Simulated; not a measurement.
Two states of MgRuSO$_{2}$

```
Ru O S Mg
1.0
     3.48396    0.05079    0.03337
     0.07262    4.76246   -0.00280
     0.08934   -0.00523    9.35395
Ru O S Mg
2 4 2 2
Direct
  0.93359 0.21368 0.12303
  0.51967 0.64324 0.31467
  0.00995 0.51121 0.24550
  0.47821 0.33010 0.03059
  0.96679 0.87760 0.39445
  0.41808 0.96882 0.18044
  0.94207 0.91411 0.58896
  0.43933 0.35521 0.80951
  0.88992 0.34957 0.59152
  0.47966 0.84802 0.82553
```

Single point with PBE. Cutoff 420 eV, PAW datasets, 5×4×2 (shifted by 0, 0.5, 0.5 steps) k mesh, fermi-dirac filling (width 0.0224 eV).

State A: no moments (no spin polarisation). State B: Ru1 up (collinear spin).

Problem. Compare the two self-consistent states.

Solution. State B is lower by 1.0 meV an atom at zero smearing. So small a gap isn't resolved on this mesh where a state is a metal.

```csv
state,free energy (meV/atom),largest moment in a small sphere (μB),net moment (μB/cell),gap on mesh (eV),pressure (GPa),largest force (eV/Å)
A,0.8,0.00,0.00,metal,2.8,4.42
B,0.0,0.34,0.67,metal,2.9,4.42
```

Origin: two films stacked, so it need not be a known compound. Caveats: the k mesh is coarse if the cell is a metal; atoms or cell far from equilibrium; many states at the Fermi level without spin polarisation, so a magnetic state may lie lower; correlation that this level lacks may open a gap in such a compound.

Timing: of two timed runs behind this (inputs of 10 atoms), the shorter took 47 s of wall time and the longer 70 s, on 2 threads (processor not recorded). The program was a development build.
